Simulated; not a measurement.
Theory: DFT PBE, scalar-relativistic, plane waves, PAW, and for the lanthanide a 4f-in-core norm-conserving potential. All cells share a 690 eV cutoff and Γ-centred k meshes spaced at most about 0.3 Å⁻¹ (about 0.25 or finer for metals, 2π included). No spin polarisation.

All energies are static (0 K, no zero-point motion).

Problem. Order these relaxed structures of SmSc2As3 by energy, lowest first, with the energy over the lowest of them.
A.

```
CELL_PARAMETERS angstrom
3.98190 0.00000 0.00000
0.00000 3.98190 0.00000
0.00000 0.00000 8.33184
ATOMIC_POSITIONS crystal
Sm 0.00000 0.00000 0.00000
Sc 0.00000 0.50000 0.64391
Sc 0.50000 0.00000 0.35609
As 0.00000 0.50000 0.31823
As 0.50000 0.00000 0.68177
As 0.50000 0.50000 0.00000
```

B.

```
CELL_PARAMETERS angstrom
6.54427 0.00000 0.00000
-3.27213 5.66750 0.00000
0.00000 0.00000 3.76667
ATOMIC_POSITIONS crystal
Sm 0.00000 0.00000 0.50000
Sc 0.33333 0.66667 0.50000
Sc 0.66667 0.33333 0.50000
As 0.00000 0.50000 0.00000
As 0.50000 0.00000 0.00000
As 0.50000 0.50000 0.00000
```

Solution. A (0 meV/atom), B (329 meV/atom). Forms: A P-4m2; B P6/mmm. Counting As atoms around Sc and Sm (those within 1.25 times the shortest such distance or 1.15 times the sum of covalent radii, 1.27 where that leaves under three; a plus sign parts nearer from farther groups; the shortest distance is added where it exceeds 1.18 times the sum of covalent radii): A has Sm 4+4, Sc 5; B has Sm 12 from 3.8 Å, Sc 6. Both come from invented guesses.

Cells relaxed within their symmetry can be saddle points. Some structure types and database cells were kept out of the candidates from the start, so a known form may be missing.

The lanthanide is trivalent by construction, without f bands, f moments or other valences.
